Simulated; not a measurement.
SrHfO3 (cubic perovskite) under strain

SrHfO3 in the cubic perovskite structure, relaxed with r2SCAN. Space group Pm-3m (No. 221), cubic; conventional cell a = 4.118 Å, 13.97 Å³ an atom. Around Sr lie 12 O at 2.91 Å; around Hf lie 6 O at 2.06 Å; around O lie 2 Hf at 2.06 Å and 4 Sr at 2.91 Å.

The axes x, y and z are those of this cell:
```
CELL_PARAMETERS angstrom
4.11806 0.00000 0.00000
0.00000 4.11806 0.00000
0.00000 0.00000 4.11806
ATOMIC_POSITIONS crystal
Sr 0.00000 0.00000 0.00000
Hf 0.50000 0.50000 0.50000
O 0.50000 0.50000 0.00000
O 0.50000 0.00000 0.50000
O 0.00000 0.50000 0.50000
```

Unstrained: With PBE the valence top lies at R and the conduction bottom at Γ, 3.819 eV higher; the smallest vertical gap, at Γ, is 4.012 eV. r2SCAN gives an indirect gap of 4.371 eV, from R to Γ; the least direct gap is 4.587 eV at Γ. The HSE06 gap is indirect, 5.358 eV (R to Γ), below the direct gap of 5.650 eV at Γ. Meshes: PBE 6×6×6, r2SCAN 6×6×6, HSE06 4×4×4. Strains are changes of length per length, and xy shears are angles. After each strain the atoms were relaxed again with r2SCAN within the symmetry that the strain leaves, so tilts or polar shifts that break it weren't tested; points keep the names that they have in the unstrained zone. Simulation only: spin-unpolarised, and no claim that this is the phase found in nature.

Changes of the least gap in eV (an overlap counts as a negative gap):

| strain | volume change (%) | space group | PBE | r2SCAN | HSE06 | energy rise, r2SCAN (meV/atom) |
| --- | --- | --- | --- | --- | --- | --- |
| uniaxial -4.0 % along x | -4.0 | P4/mmm | -0.096 | -0.086 | -0.081 | 29.7 |
| epitaxial +2.5 % in the xy plane, free normal strain -1.00 % | +4.0 | P4/mmm | -0.205 | -0.217 | -0.213 | 20.7 |
| xy shear, engineering strain (angle) +3.0 % | 0.0 | Cmmm | -0.136 | -0.138 | -0.143 | 3.4 |
| isotropic -1.5 % on every length | -4.4 | Pm-3m | +0.082 | +0.093 | +0.093 | 16.2 |

Uniaxial -4.0 % along x, other directions held. PBE: the gap goes from 3.819 to 3.723 eV (-0.096 eV); it turns from indirect (R → Γ) to direct (Γ). HSE06: the gap goes from 5.358 to 5.277 eV (-0.081 eV). Stress change with r2SCAN, compression positive: xx +18.26, yy +3.40, zz +3.40 GPa.

Epitaxial +2.5 % in the xy plane, free normal strain -1.00 %. HSE06: the gap goes from 5.358 to 5.145 eV (-0.213 eV). Stress change with r2SCAN, compression positive: xx -8.98, yy -8.98, zz +0.03 GPa.

Xy shear, engineering strain (angle) +3.0 %. HSE06: the gap goes from 5.358 to 5.215 eV (-0.143 eV). Stress change with r2SCAN, compression positive: xx +0.03, yy +0.03, zz +0.05, xy -2.62 GPa.

Isotropic -1.5 % on every length. HSE06: the gap goes from 5.358 to 5.451 eV (+0.093 eV). Stress change with r2SCAN, compression positive: xx +8.71, yy +8.71, zz +8.71 GPa. For HSE06, dE_g/d ln V = -2.0 eV over this step.

No spin-orbit coupling is included; it can move band edges with weight on the heavy atoms by tenths of an eV.

The meshes of the hybrids are coarse, so their gaps aren't converged to the digits shown.

Wall times with 5 atoms in the input: PBE single point (5 runs), 2 to 4.6 s each; r2SCAN single point (5 runs), 4.5 to 10 s each; HSE06 single point (5 runs), 59 to 75 s each. They ran on 2 threads (processor not recorded). Each time covers all that its run computed. The program was a development build.
